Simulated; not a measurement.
Input

```yaml
crystal:
  lattice:
    - [-1.2486555249, 1.2486533428, 1.7658159437]
    - [1.2486533428, -1.2486555249, 1.7658159437]
    - [1.2486555268, 1.2486555268, -1.7658199403]
  atoms:
    - { symbol: C, position: [1.058e-07, 0.9999998942, 1.0] }
    - { symbol: C, position: [0.7499998942, 0.2500001058, 0.5] }
hamiltonian:
  xc: lda
  pseudopotentials:
    kind: paw_fr
    paw:
      C: "pseudopotentials/C.paw"
basis:
  ecutwfc: 420
  fft_grid_basis: typed
kpoints:
  mp_grid: { grid: [15, 15, 17], shift: [0, 0, 0] }
magnetization:
  noncollinear: true
  spin_orbit: true
scf:
  occupations: { method: fermi_dirac, width: 0.1 }
output:
  write_density: true
  write_potential: true
  elf: true
  volumetric_format: npy
```

Output

```
Warning: the atoms were moved onto the symmetric positions of the space group found under crystal.symmetry.tolerance 1.0e-5 (fractional; no operation is sought that the atoms, as they stand in a round, miss by more than twice it, and no atom is moved by as much as it), and the run uses the moved positions. Before a round's move an operation carried an atom to 7.47e-7 Å from where it should land, the largest such distance. Atom 0 (counting from 0) moved farthest, by 3.74e-7 Å; the longest move in fractions of the cell, of whichever atom, is 0.01 of the tolerance, in 1 round. To run the atoms as typed, lower crystal.symmetry.tolerance until the operations that they miss are no longer found, or set crystal.symmetry.detect: false (a key that needs symmetry detection or time reversal refuses this as the deck is read). The positions used, in the order of the run's atom list: position: [-2.0287762575720578e-19, 1.0, 1.0]; position: [0.75, 0.25, 0.5]; The lattice was moved too: crystal.lattice, of which some number shows no typed digit to judge by, misses the space group found at crystal.symmetry.tolerance 1.0e-5 by more than rounding, which is why this is a warning: the operation that it misses by the most changes a squared length by the fraction 6.27e-6, and from 1e-6 on that is taken for a strain and not for rounding. The run uses the lattice that is a stretch of the typed one, with no rotation, onto the one that keeps every operation to a double's rounding (on a very oblique basis the stretch itself rounds by more); the deck's lattice vector that moved farthest moved by 3.92e-6 Å. To run the lattice as typed, set crystal.symmetry.tolerance under 4.43e-6, the least fraction by which an operation that the lattice misses changes a squared length (the same key also sets how far an atom may lie from its image, so lowering it can lose operations that the atoms keep only within it), or set crystal.symmetry.detect: false, as for the atoms. crystal.lattice made exact, in Å and degrees: [[-1.2486535673536012, 1.2486553022495965, 1.765815943700248], [1.2486553022495965, -1.2486535673536012, 1.765815943700248], [1.2486535673533, 1.2486535673533, -1.765817170490382]]. Pasted over the deck's crystal.lattice, beside positions in fractional coordinates, it runs the same cell (given as lengths and angles, that cell in the form's own orientation, a rigid turn of the misfit's size from the one run here, for which a checkpoint.post_process_only pass over this run's state can be refused: where this run relaxes nothing, give such a pass this deck's own crystal.lattice, as typed; behind a relaxation, as crystal.lattice, the state's own cell, identity.cell in its checkpoint.json), and a matrix so pasted ends this notice, except on a very skew basis of the lattice, where the rounding of the pasted numbers themselves can read as a misfit: the cell is then moved again, and that move is told again. The lattice as run is in this notice's lattice.as_run_ang field (Run.prep()["deck_notices"] in Python, the deck_notice line of an events file, deck_notices of dft run --dry-run=json, or deck_notices in record.json in the deck's checkpoint.write directory).
Warning: 32 symmetry operations that the atoms keep within the bar at which the run's group was sought (crystal.symmetry.tolerance 1.0e-5, or twice it) were not taken beside the 16 unitary ones that the detection took (of a slab, those that keep its plane). If the more symmetric cell is meant, write the vectors of crystal.lattice to more decimals, or, with the positions in fractional coordinates, give it by lengths and angles (which lays the cell in the standard orientation, to which the deck's other Cartesian keys then refer), with the lengths that are meant to be equal typed equal, the angles likewise, and each angle that the symmetry fixes typed at its exact value (of a frozen-density pass: in the run whose state it reads). The detection then takes those 32 too, where the atoms keep them as a group. The lattice (crystal.lattice as typed, or as saved on a frozen-density pass laid at its state's geometry) misses each of them by more than the tolerance, the farthest off changing a squared length by the fraction 5.5e-5. The run does not impose them: its cell is that one, or, where this deck is also told that its lattice was moved onto its group, that cell laid onto the operations that were taken. If the cell is strained on purpose, what lies past the tolerance is rightly left out.
Warning: the record states the generating functional pbe (its physics header spells it `PBE`), which answers neither for hamiltonian.xc's functional nor for the lda family's — results may be inconsistent (PPs are generated against a specific XC)
Warning: crystal.symmetry: narrowed to the stabiliser of the k-point mesh — unitary ops 16 → 4, anti-unitary 16 → 4; excluded 24 operations that carry a point of the 15×15×17 mesh (shift [0, 0, 0]) off the mesh (the run samples exactly the mesh kpoints.mp_grid names, as under crystal.symmetry.detect: false, and its converged state has the mesh's symmetry, not the crystal's; ε∞, the Born charges and the force constants of a linear response (`dielectric:` by the response, `phonons.method: dfpt`) are averaged over those of the crystal's operations that the state keeps within a tolerance, where `mesh_tensors`, `unaveraged_element` or `gamma_mean_max_change_ev_ang2` stands beside them; a row that `dielectric.field_direction` solves alone is averaged likewise, with nothing beside; a Γ-centred mesh of equal divisions is mapped onto itself by every operation and keeps the whole group, as does a half-shifted one under kpoints.further_shifts: images)
Engine: dft, aarch64-unknown-linux-gnu
Pseudopotentials: kind: paw_fr
Pseudopotential: C, paw_fr, valence charge 4, recommended cutoff 420 eV (normal) 
Functional definition: SPW92
  exchange = slater_x
  correlation = pw_c
...
Bands: 16, of which v1, the nominal top of the filled ones, is band 8 counted from 1 (7 counted from 0)
Symmetry: 4 space group operations + 4 with time reversal
k-points: 1024 of 3825
Projection manifold: j_resolved (fully-relativistic pseudo-atomic orbitals)
Non-local potential: C, projectors of the file, l = 0: 2, l = 1: 4, l = 2: 2
PAW form: soft (Blöchl's): semilocal exchange-correlation on the pseudo side does not see the compensation charge
PAW frozen core: C, regenerated for the run's functional, and the local potential with it (the file was generated under x = pbe(κ = 0.804, μ = 0.2195149727645171), c = pbe(β = 0.06672455060314922))
PAW one-centre angular grid: C, 110 points (default); XC on 64 Gauss nodes
Initial density: superposition of atomic densities (chi_scale 0.1, normalization cell)
Initial wavefunctions: pseudopotential atomic-orbital guess
Functional: x = slater, c = lda
SCF iter   1: F=—  HF=-486.646874 eV  |F-HF|=—  |Δ(HF+E_count)|=         —  Δρ=1.49e-1  dr2=1.75e0  dr2_m=0.00e0 (ungated)  ethr=3.10e-3  |M|=0.00e0 ∫|m|=0.00e0 μB  |m|>n=0.0e0 m-floor=0.0e0 τ_xc=0.0e0  β_m=0.30  ⟨swp⟩=5.3  Hψ=47748  notcnv=0  defer=34
SCF iter   2: F=—  HF=-486.211311 eV  |F-HF|=—  |Δ(HF+E_count)|=   4.36e-1  Δρ=9.30e-2  dr2=6.54e-1  dr2_m=0.00e0 (ungated)  ethr=3.10e-3  |M|=0.00e0 ∫|m|=0.00e0 μB  |m|>n=0.0e0 m-floor=0.0e0 τ_xc=0.0e0  β_m=0.54  ⟨swp⟩=3.0  Hψ=18681  notcnv=0  defer=3072
SCF iter   3: F=—  HF=-485.985404 eV  |F-HF|=—  |Δ(HF+E_count)|=   2.26e-1  Δρ=7.30e-3  dr2=1.64e-3  dr2_m=0.00e0 (ungated)  ethr=3.10e-3  |M|=0.00e0 ∫|m|=0.00e0 μB  |m|>n=0.0e0 m-floor=0.0e0 τ_xc=0.0e0  β_m=0.72  ⟨swp⟩=2.1  Hψ=13515  notcnv=0  defer=3070
SCF iter   4: F=—  HF=-485.986125 eV  |F-HF|=—  |Δ(HF+E_count)|=   7.21e-4  Δρ=7.93e-4  dr2=2.37e-5  dr2_m=0.00e0 (ungated)  ethr=2.05e-5  |M|=0.00e0 ∫|m|=0.00e0 μB  |m|>n=0.0e0 m-floor=0.0e0 τ_xc=0.0e0  β_m=0.83  ⟨swp⟩=2.0  Hψ=10937  notcnv=0  defer=3072
SCF iter   5: F=—  HF=-485.986145 eV  |F-HF|=—  |Δ(HF+E_count)|=   1.92e-5  Δρ=3.59e-5  dr2=2.84e-8  dr2_m=0.00e0 (ungated)  ethr=1.25e-9  |M|=0.00e0 ∫|m|=0.00e0 μB  |m|>n=0.0e0 m-floor=0.0e0 τ_xc=0.0e0  β_m=0.92  ⟨swp⟩=6.8  Hψ=42426  notcnv=0
SCF iter   6: F=-485.986145 eV  HF=-485.986145 eV  |F-HF|=1.87e-11  |Δ(HF+E_count)|=   2.18e-8  Δρ=1.75e-6  dr2=1.07e-10  dr2_m=0.00e0 (ungated)  ethr=3.55e-10  |M|=0.00e0 ∫|m|=0.00e0 μB  |m|>n=0.0e0 m-floor=0.0e0 τ_xc=0.0e0  ⟨swp⟩=1.0  Hψ=17928  notcnv=0
SCF 1 converged in 6 iterations: F = -485.986145 eV  dr2 = 1.07e-10
SCF converged after 6 iterations
Magnetization: |M| = 0.0000 μB,  M = (+0.0000, +0.0000, +0.0000) μB
Absolute magnetization: 0.0000 μB (∫|m|)
  site 0: m = (+0.0000, +0.0000, +0.0000) μB, |m| = 0.0000 μB  (R = 0.63 Å)
  site 1: m = (+0.0000, +0.0000, +0.0000) μB, |m| = 0.0000 μB  (R = 0.63 Å)
Free energy (F): -485.986145 eV
Harris-Foulkes:  -485.986145 eV  (|F-HF|=1.87e-11)
Internal energy: -485.986145 eV  (E = F + TS)
E sigma→0 (E₀):  -485.986145 eV
Fermi energy:    15.665617 eV
--- Per-component energies (eV) ---
  E_band       = 36.065364
  E_kinetic    = 186.506136
  E_local      = -122.219057  (includes V_loc(G=0)·N_el)
  E_nonlocal   = 55.780496
  E_hartree    = 26.158772
  E_xc         = -97.212138
  E_vxc        = -121.033674  (∫ρ·V_xc dr)
  E_paw        = -183.711990  (= ΣΔE_a)
  E_vpaw       = -15.286103  (= ΣTr[D̂ρ^β])
  E_aug_tail   = 0.000017  (compensation charges beyond the density's cutoff)
  E_ewald      = -351.414083
  E_core_change = 0.125702  (= ΣΔE_core)
  E_smearing   = -0.000000  (= −TS)
  E_closure    = -0.000000  (closes the sum)
  Σ components = -485.986145   (vs F -485.986145, Δ=0.00e0)
--- Band table (eV; the first three rows and the last of 1024) ---
  k-point 0: bands = ["-8.1259", "-8.1259", "13.5944", "13.5944", "13.6080", "13.6080", "13.6082", "13.6082", "19.2190", "19.2190", "19.2311", "19.2311", "19.2313", "19.2313", "27.7776", "27.7776"]
  k-point 1: bands = ["-7.9958", "-7.9958", "13.0826", "13.0826", "13.0902", "13.0902", "13.2997", "13.2997", "19.1257", "19.1257", "19.8454", "19.8454", "19.8517", "19.8517", "27.8236", "27.8236"]
  k-point 2: bands = ["-7.6061", "-7.6061", "11.9676", "11.9676", "11.9727", "11.9727", "12.4529", "12.4529", "18.8624", "18.8624", "21.2858", "21.2858", "21.2895", "21.2895", "27.6213", "27.6213"]
  k-point 1023: bands = ["0.8046", "0.8046", "0.8364", "0.8364", "6.7334", "6.7334", "7.1780", "7.1780", "18.4420", "18.4420", "18.9173", "18.9173", "30.4721", "30.4721", "30.5740", "30.5740"]
```

The run behind this (2 atoms in its input) took 19 s of wall time on 2 threads of Arm Neoverse V2. The host was shared with other jobs. The program was a development build.
